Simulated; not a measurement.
Input

```yaml
crystal:
  lattice:
    - [-1.9180322728, 1.9180322728, 1.9180322728]
    - [1.9180322728, -1.9180322728, 1.9180322728]
    - [1.9180322728, 1.9180322728, -1.9180322728]
  atoms:
    - { symbol: Bi, position: [0.0, 0.0, 0.0] }
hamiltonian:
  xc: lda
  pseudopotentials:
    kind: paw
    paw:
      Bi: "pseudopotentials/Bi.paw"
basis:
  ecutwfc: 420
  fft_grid_basis: typed
kpoints:
  mp_grid: { grid: [13, 13, 13], shift: [0, 0, 0] }
magnetization:
  spin_polarized: false
scf:
  occupations: { method: fermi_dirac, width: 0.1 }
  lower_state_search: "off"
output:
  stress: true
```

Terminal output

```
Warning: the record states the generating functional pbe (its physics header spells it `PBE`), which answers neither for hamiltonian.xc's functional nor for the lda family's — results may be inconsistent (PPs are generated against a specific XC)
Engine: dft, aarch64-unknown-linux-gnu
Pseudopotentials: kind: paw
Pseudopotential: Bi, paw, valence charge 15, recommended cutoff 420 eV (normal) 
Functional definition: SPW92
  exchange = slater_x
  correlation = pw_c
Crystal: 1 atoms, lattice volume = 28.225 Å³
Basis set: ecut = 420 eV, 555 PW (Γ)
Bands: 12, of which v1, the nominal top of the filled ones, is band 8 counted from 1 (7 counted from 0)
Symmetry: 48 space group operations
Space group: Im-3m (ITA 229), of the structure as read, at distance tolerance 3.0e-5 Å
k-points: 84 of 2197
Non-local potential: Bi, projectors of the file, l = 0: 2, l = 1: 2, l = 2: 2, l = 3: 2
PAW form: soft (Blöchl's): semilocal exchange-correlation on the pseudo side does not see the compensation charge
PAW frozen core: Bi, regenerated for the run's functional, and the local potential with it (the file was generated under x = pbe(κ = 0.804, μ = 0.2195149727645171), c = pbe(β = 0.06672455060314922))
PAW one-centre angular grid: Bi, 590 points (default); XC on 64 Gauss nodes
Initial density: superposition of atomic densities (neutral atoms: chi_scale 0, normalization atom), corrected by the library's trained network
Initial wavefunctions: pseudopotential atomic-orbital guess
Functional: x = slater, c = lda
SCF iter   1: F=—  HF=-12085.767940 eV  |F-HF|=—  |Δ(HF+E_count)|=         —  Δρ=3.44e-3  dr2=1.71e-3  ethr=1.77e-3  ⟨swp⟩=5.1  Hψ=5772  notcnv=0
SCF iter   2: F=—  HF=-12085.767185 eV  |F-HF|=—  |Δ(HF+E_count)|=   7.55e-4  Δρ=2.09e-3  dr2=6.53e-4  ethr=1.14e-5  ⟨swp⟩=2.3  Hψ=2076  notcnv=0
SCF iter   3: F=—  HF=-12085.767056 eV  |F-HF|=—  |Δ(HF+E_count)|=   1.29e-4  Δρ=4.59e-4  dr2=5.85e-5  ethr=4.36e-6  ⟨swp⟩=2.3  Hψ=1532  notcnv=0
SCF iter   4: F=—  HF=-12085.767025 eV  |F-HF|=—  |Δ(HF+E_count)|=   3.07e-5  Δρ=2.22e-4  dr2=1.73e-5  ethr=3.90e-7  ⟨swp⟩=3.0  Hψ=1692  notcnv=0
SCF iter   5: F=—  HF=-12085.767018 eV  |F-HF|=—  |Δ(HF+E_count)|=   6.57e-6  Δρ=4.48e-5  dr2=6.99e-7  ethr=1.15e-7  ⟨swp⟩=2.9  Hψ=1686  notcnv=0
SCF iter   6: F=-12085.767018 eV  HF=-12085.767018 eV  |F-HF|=5.04e-8  |Δ(HF+E_count)|=   2.64e-7  Δρ=1.39e-5  dr2=4.79e-8  ethr=6.67e-10  ⟨swp⟩=5.0  Hψ=3440  notcnv=0
SCF 1 converged in 6 iterations: F = -12085.767018 eV  dr2 = 4.79e-8
SCF converged after 6 iterations
Free energy (F): -12085.767018 eV
Harris-Foulkes:  -12085.767018 eV  (|F-HF|=5.04e-8)
Internal energy: -12085.743790 eV  (E = F + TS)
E sigma→0 (E₀):  -12085.755404 eV
Entropy (-TS):   -0.023228 eV (-23.228 meV/atom)
Fermi energy:    13.014927 eV
--- Per-component energies (eV) ---
  E_band       = -63.081804
  E_kinetic    = 304.700010
  E_local      = -1329.471121  (includes V_loc(G=0)·N_el)
  E_nonlocal   = 563.722195
  E_hartree    = 416.422968
  E_xc         = -151.597648
  E_vxc        = -146.046768  (∫ρ·V_xc dr)
  E_paw        = -10352.675933  (= ΣΔE_a)
  E_vpaw       = -288.822972  (= ΣTr[D̂ρ^β])
  E_aug_tail   = -0.000523  (compensation charges beyond the density's cutoff)
  E_ewald      = -1536.838855
  E_core_change = -0.004885  (= ΣΔE_core)
  E_smearing   = -0.023228  (= −TS)
  E_closure    = -0.000000  (closes the sum)
  Σ components = -12085.767018   (vs F -12085.767018, Δ=0.00e0)
--- Stress (GPa, compression-positive) ---
        2.812215      -0.000000       0.000000
        0.000000       2.812215      -0.000000
        0.000000      -0.000000       2.812215
  P = ⅓ Tr σ = 2.8122 GPa (28.122 kbar)
```

Time and hardware: the run behind this needed 0.91 s on 2 threads (processor not recorded). The program was a development build.
